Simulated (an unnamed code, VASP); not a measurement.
## One calculation of MgS, two programs

```
CELL_PARAMETERS angstrom
3.89492 0.00000 0.00000
0.00000 3.89492 0.00000
0.00000 0.00000 5.07950
ATOMIC_POSITIONS crystal
Mg 0.00000 0.00000 0.00000
Mg 0.50000 0.50000 0.50000
S 0.50000 0.50000 0.00000
S 0.00000 0.00000 0.50000
```

The cell was built by a generator and needn't be a form met in nature.

Alike in both runs: functional PBE; k mesh 8 × 8 × 6; occupations gaussian, width 0.02 eV; no spin polarisation.

The unnamed code relaxed the structure, and its values are those at the end. VASP's run is a single point on that final structure, the one shown.

|  | VASP | unnamed code |
| --- | --- | --- |
| version | VASP 6.6.1 | unnamed code |
| potentials or method | VASP PAW PBE potentials, release 64 (Mg, S) | scalar-relativistic, plane waves, PAW |
| plane-wave cutoff (eV) | 520 | 420 |
| valence electrons in the cell | 16 | 32 |

|  | VASP | unnamed code | unnamed code less VASP |
| --- | --- | --- | --- |
| gap on the k mesh at the Fermi level (eV) | 2.31 | 2.33 | +0.017 |
| least direct gap on the mesh (eV) | 2.31 | 2.33 | +0.017 |
| pressure (GPa) | -4.1 | -3.9 | +0.25 |

The functional is the same, so the differences come from potentials, cutoffs and numerics. The two sets of potentials don't hold the same shells in valence.

A k mesh can miss the band edges. PBE gaps usually lie below the measured ones, often by a third to a half.
